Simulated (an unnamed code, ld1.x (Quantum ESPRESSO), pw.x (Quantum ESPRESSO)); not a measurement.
# From atom to crystal: PAW potential for Si (Z = 14)

Si, PAW, made with ld1.x (Quantum ESPRESSO) 7.5 (PBE, scalar-relativistic). Core [Ne], reference 3s2 3p0.5 (charge +1.5). Waves: 3s (bound): rcut 1.25, rcutus 1.50 bohr; 3s channel at -0.7 Ry: rcut 1.25, rcutus 1.50 bohr; 3p (bound): rcut 1.65, rcutus 2.05 bohr; 3p channel at -0.85 Ry: rcut 1.65, rcutus 2.05 bohr. Local part: all-electron potential smoothed inside 1.15 bohr (lloc = -2). Core correction: Bessel-smoothed model core inside 0.80 bohr. Augmentation charge: PSQ, inside the norm-conserving radii.

Crystal test: fcc Si in pw.x 7.5, no spin, 15³ k-points, Fermi–Dirac smearing 0.01 Ry, cutoffs 40/320 Ry. The reference is all-electron LAPW (unnamed code) with the same functional, mesh and smearing; V0 and B0 come from Birch–Murnaghan fits to the pressures at five volumes. Errors are pseudo minus all-electron; Δ is the rms difference of the E(V) curves that follow from these fits, minima aligned, over ±6 % about the mean V0. Mesh and smearing are coarse, so the numbers serve the comparison and aren't converged zero-temperature values; the lattice is a test structure that the element need not adopt.

All-electron: a0 = 3.869 Å (V0 = 14.48 Å³/atom), B0 = 82.7 GPa.

Problem. How far does the potential miss the all-electron equation of state?

Solution. mean pressure error (GPa): +3.05; a0 (Å): 3.914; a0 error (%): +1.15; B0 error (%): -2.4; Δ (meV/atom): 9.1. This is a poor potential for the solid.

| V (Å³/atom) | P all-electron (GPa) | P pseudo (GPa) |
| --- | --- | --- |
| 13.704 | 5.12 | 8.73 |
| 14.064 | 2.56 | 5.86 |
| 14.425 | 0.32 | 3.34 |
| 14.786 | -1.65 | 1.12 |
| 15.146 | -3.38 | -0.84 |

Problem. At the middle volume, how do free energy and pressure move when the wave cutoff is lowered (ecutrho held at 320 Ry)?

Solution.

```tsv
cutoff (Ry)	shift of F (meV/atom)	shift of P (GPa)
18	+22.4	-0.60
24	+9.0	-0.03
32	+2.8	-0.12
```

Input at the middle volume:

```
&control
  calculation='scf', prefix='x', pseudo_dir='./', outdir='./tmp', tstress=.true., disk_io='none'
/
&system
  ibrav=0, nat=1, ntyp=1, ecutwfc=40, ecutrho=320, nbnd=9,
  occupations='smearing', smearing='fd', degauss=0.01
/
&electrons
  conv_thr=1e-09, mixing_beta=0.4, electron_maxstep=70
/
ATOMIC_SPECIES
Si 1.0 Si.UPF
CELL_PARAMETERS angstrom
  0.00000000 1.93209559 1.93209559
  1.93209559 0.00000000 1.93209559
  1.93209559 1.93209559 0.00000000
ATOMIC_POSITIONS crystal
Si 0.0000 0.0000 0.0000
K_POINTS automatic
15 15 15 0 0 0
```

```bash
pw.x < Si.scf.in > Si.scf.out
```

Lines of the output:

```
Message from routine setup:
     using ibrav=0 with symmetry is DISCOURAGED, use correct ibrav instead
     lattice parameter (alat)  =       5.1635  a.u.
     unit-cell volume          =      97.3447 (a.u.)^3
     number of electrons       =         4.00
     number of Kohn-Sham states=            9
     kinetic-energy cutoff     =      40.0000  Ry
     charge density cutoff     =     320.0000  Ry
     scf convergence threshold =      1.0E-09
     Exchange-correlation= SLA  PW   PBX  PBC
     number of k points=   120  Fermi-Dirac smearing, width (Ry)=  0.0100
     iteration #  1     ecut=    40.00 Ry     beta= 0.40
     total energy              =     -46.71083013 Ry
     estimated scf accuracy    <       0.07926276 Ry
     iteration #  2     ecut=    40.00 Ry     beta= 0.40
     total energy              =     -46.70169683 Ry
     estimated scf accuracy    <       0.02480331 Ry
     iteration #  3     ecut=    40.00 Ry     beta= 0.40
     total energy              =     -46.70291019 Ry
     estimated scf accuracy    <       0.00003623 Ry
     iteration #  4     ecut=    40.00 Ry     beta= 0.40
     c_bands:  1 eigenvalues not converged
     total energy              =     -46.70293434 Ry
     estimated scf accuracy    <       0.00001049 Ry
     iteration #  5     ecut=    40.00 Ry     beta= 0.40
     total energy              =     -46.70293438 Ry
     estimated scf accuracy    <       0.00000022 Ry
     iteration #  6     ecut=    40.00 Ry     beta= 0.40
     total energy              =     -46.70293440 Ry
     estimated scf accuracy    <          6.6E-09 Ry
     iteration #  7     ecut=    40.00 Ry     beta= 0.40
     the Fermi energy is    10.8271 ev
!    total energy              =     -46.70293440 Ry
     estimated scf accuracy    <          5.4E-10 Ry
     smearing contrib. (-TS)   =      -0.00200196 Ry
     The total energy is F=E-TS. E is the sum of the following terms:
     one-electron contribution =       5.09824908 Ry
     hartree contribution      =       0.03075311 Ry
     xc contribution           =     -19.84867817 Ry
     ewald contribution        =     -10.04589850 Ry
     one-center paw contrib.   =     -21.93535796 Ry
     convergence has been achieved in   7 iterations
          total   stress  (Ry/bohr**3)                   (kbar)     P=       33.44
     Message from routine punch:
     Nothing written, as per user request (disk_io='none')
```

The run at the middle volume (120 k-points, 7 iterations) took about 7.6 s on one core of a shared host (Neoverse-V1, 32 threads, 247 GiB, load 23).
